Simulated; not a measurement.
# 73Ge NMR of the central transition in ZnCu2GeS4

Cell: a Materials Project structure (computed, not necessarily an observed phase), its atoms then relaxed with PBE in this cell.

Space group Pmn2_1 (No. 31); a = 7.4030, b = 6.4698, c = 6.1521 Å.

| site | Wyckoff | site symmetry | x | y | z |
| --- | --- | --- | --- | --- | --- |
| Zn | 2a | m.. | 0.5000 | 0.1567 | 0.9990 |
| Cu | 4b | 1 | 0.7483 | 0.3291 | 0.5070 |
| Ge | 2a | m.. | 0.5000 | 0.8328 | 0.4995 |
| S9 | 2a | m.. | 0.5000 | 0.8210 | 0.8671 |
| S11 | 2a | m.. | 0.5000 | 0.1616 | 0.3792 |
| S13 | 4b | 1 | 0.7547 | 0.3400 | 0.8751 |

One atom of each set is listed.

All values are calculated (DFT, r2SCAN, plane waves and PAW, scalar-relativistic, 500 eV cutoff, Γ-centred 4×5×5 k-points, Fermi–Dirac smearing 0.02 eV), not measured.

73Ge has I = 9/2 and Q = -196.0 mb (Pyykkö 2018); at 21.1 T its Larmor frequency is ν₀ = 31.4 MHz. Only the quadrupole interaction is simulated: positions count from each site's isotropic chemical shift, and J coupling is left out, as are shift anisotropy and dipolar coupling, which fast spinning averages.

Simulated pattern of one Ge site (fast magic-angle spinning, Gaussian broadening 0.05 kHz):

(offset (kHz), height): (-1.724, 0), (-1.673, 1), (-1.622, 5), (-1.571, 5), (-1.520, 5), (-1.469, 5), (-1.418, 5), (-1.367, 5), (-1.316, 6), (-1.265, 6), (-1.214, 6), (-1.162, 6), (-1.111, 7), (-1.060, 36), (-1.009, 83), (-0.958, 55), (-0.907, 44), (-0.856, 40), (-0.805, 37), (-0.754, 36), (-0.703, 35), (-0.652, 35), (-0.601, 36), (-0.550, 37), (-0.499, 39), (-0.448, 42), (-0.397, 47), (-0.346, 56), (-0.295, 82), (-0.244, 100), (-0.193, 13), (-0.142, 0)

Problem. Which |C_Q| and η does the pattern imply?

Solution. The pattern spans 1.43 kHz before broadening and its centre of gravity is at -0.663 kHz, which fixes P_Q; the places of the horns and steps fix η. That gives P_Q = 3.87 MHz, |C_Q| = 3.87 MHz and η = 0.02. The sign of C_Q can't be read from the pattern.

With a gap of 0.8 eV on this mesh, small gradients can still move by 0.1 × 10²¹ V/m² or more as the k-mesh gets denser.

Hardware: 1 thread of Intel Xeon Platinum 8488C (Sapphire Rapids) (x86_64; 2 cores open to the job, memory cap 3.0 GiB, no GPU), a shared host with a load of 0.5 a core. Wall time 2.9 min, CPU time 2.9 min, peak memory 1.4 GiB.
